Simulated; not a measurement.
# AlP: a single-point run

The task is a single-point run on AlP. The structure is shown as the input types it.

Method: density functional or hybrid calculation with the settings of its input, plane waves (as first typed).

1 further run of the same task is left out (it didn't finish).

## 1. The structure to begin with

The structure is cubic, space group F-43m (No. 216). Conventional cell: a = 5.479 Å, b = 5.479 Å, c = 5.479 Å, α = 90.00°, β = 90.00°, γ = 90.00°. Al (site symmetry -43m) is surrounded by 4 P at 2.37 Å. Around P (site symmetry -43m) lie 4 Al at 2.37 Å.

Coordinates:

```cif
data_structure
_symmetry_space_group_name_H-M 'F-43m'
_symmetry_Int_Tables_number 216
_cell_length_a 5.4785
_cell_length_b 5.4785
_cell_length_c 5.4785
_cell_angle_alpha 90.000
_cell_angle_beta 90.000
_cell_angle_gamma 90.000
_cell_volume 164.43
loop_
_atom_site_label
_atom_site_type_symbol
_atom_site_symmetry_multiplicity
_atom_site_Wyckoff_symbol
_atom_site_fract_x
_atom_site_fract_y
_atom_site_fract_z
_atom_site_occupancy
Al1 Al 4 a 0.00000 0.00000 0.00000 1
P1 P 4 d 0.25000 0.25000 0.75000 1
```

## 2. The calculation

File input.yaml:

```yaml
crystal:
  lattice:
    - [0.0, 2.7392572077, 2.7392572077]
    - [2.7392572077, 0.0, 2.7392572077]
    - [2.7392572077, 2.7392572077, 0.0]
  atoms:
    - { symbol: Al, position: [0.0, 0.0, 0.0] }
    - { symbol: P, position: [0.25, 0.25, 0.25] }
kpoints:
  mp_grid: { grid: [6, 6, 6] }
hamiltonian:
  xc: r2scan
scf:
  occupations: { method: fixed }
  n_extra_bands: 4
  convergence: { dr2_threshold: 1.0 }
  max_iter: 68
output:
  forces: true
  stress: true
  eigenvalues: true
```

The run is started by

```bash
$ dft run input.yaml --threads 4 --pin off --max-ram 3686MiB --backend cpu --events-out ev --progress --plain --runs-dir out
```

Q: Will this input give a usable result? If not, why, and what should change?

The run converged and reported no error, with warnings (force scf threshold loose, stress scf threshold loose). Its log warns: «scf.convergence.dr2_threshold = 1e0 eV is looser than this run's default, which is 1e-7 eV or tighter. The error in the forces grows as the threshold's square root ...»

The threshold asked is loose, but the program put off the close and ended at dr2 = 2.5e-7, so little accuracy was lost here.

To check: delete scf.convergence.dr2_threshold (the default then holds).

Cost: of two timed runs behind this (inputs of 2 atoms), the shorter took 3.5 s of wall time and the longer 4.6 s, on 4 threads (processor not recorded). Of these: r2SCAN single point, 4.6 s. The program was a development build.
